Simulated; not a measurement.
All numbers below come from an electronic-structure code, DFT PBE, scalar-relativistic, plane waves, PAW. Settings: cutoff 420 eV, Γ-centred meshes spaced at most about 0.3 Å⁻¹, and about 0.25 Å⁻¹ or finer for metals (2π included), Gaussian smearing. No spin polarisation.

Temperature and zero-point effects are left out.

Compare these two cells of MgSi4N, each relaxed at this level.

A. Space group P6/mmm (No. 191), hexagonal, a = 4.639 Å, c = 8.474 Å. Around Mg lie 8 Si at 2.60–2.68 Å; Si on a site of symmetry 6mm has 1 N at 1.64 Å and 1 Mg at 2.60 Å; Si on a site of symmetry -6m2 is surrounded by 3 Si at 2.68 Å and 3 Mg at 2.68 Å; N is surrounded by 2 Si at 1.64 Å.

B. Space group P-43m (No. 215), cubic, a = 4.899 Å. Mg has 4 Si at 2.42 Å; Si has 1 N at 1.82 Å and 1 Mg at 2.42 Å; N has 4 Si at 1.82 Å.

Question: Which form is favoured at zero pressure, and by what margin per atom?

Answer: A is lower, by 91 meV/atom. A has space group P6/mmm (No. 191), 26.3 Å³/atom and no gap on its mesh; B has space group P-43m (No. 215), 19.6 Å³/atom and no gap. Counting Mg or Si atoms around N (for each partner element, those within 1.25 times its shortest distance or 1.15 times the sum of covalent radii, where it is the nearest in units of that sum or under 1.3), A has N 2 and B has N 4. The lower one is the more open, so pressure narrows the difference. Even the lower one lies +0.75 eV/atom against the reference forms of the elements (uncorrected), so neither is stable at this level. Both come from invented guesses. The lowest form computed isn't among them: it has space group P6/mmm (No. 191), 14.5 Å³/atom and lies 24 meV/atom below the best shown.

Cells relaxed within their symmetry can be saddle points. Some candidate types were left out of the draw beforehand, so a known form may be missing.
